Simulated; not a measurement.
This run works on a generated trial structure, not on a known crystal.

Input and command of a plane-wave DFT calculation:

```yaml
crystal:
  lattice:
    - [4.1470952012, 0.0, 0.0]
    - [0.0, 4.1470952012, 0.0]
    - [0.0, 0.0, 6.0315999243]
  atoms:
    - { symbol: Zr, position: [0.5, 0.5, 0.5] }
    - { symbol: Tl, position: [0.0, 0.0, 0.0] }
    - { symbol: Hg, position: [0.5, 0.5, 0.0] }
    - { symbol: O, position: [0.5, 0.0, 0.5] }
    - { symbol: O, position: [0.0, 0.5, 0.5] }
basis:
  ecutwfc: 420
kpoints:
  mp_grid: { grid: [10, 10, 6] }
hamiltonian:
  xc: pbe
scf:
  occupations: { method: gaussian, width: 0.1 }
output:
  forces: true
  stress: true
  eigenvalues: true
  write_density: true
  write_potential: true
  elf: true
  volumetric_format: npy
relax:
  adjacent_minimum: "off"
  f_tol: 0.01
  max_steps: 80
  cell: { stress_tol: 0.05 }
```

```bash
dft run input.yaml --threads 1 --pin off --max-ram 2048MiB --backend cpu --events-out ev --progress --plain --runs-dir out
```

Processor: Arm Neoverse V1, 1 thread, on a host shared with other jobs.

Question: How long does it run, and how much memory does it take?

Answer: About 96 s, peak memory 0.55 GiB. It solves 35 bands at 84 k points (after reduction by symmetry) with about 2045 plane waves (on the last cell), in 25 SCF iterations over 4 ionic steps.
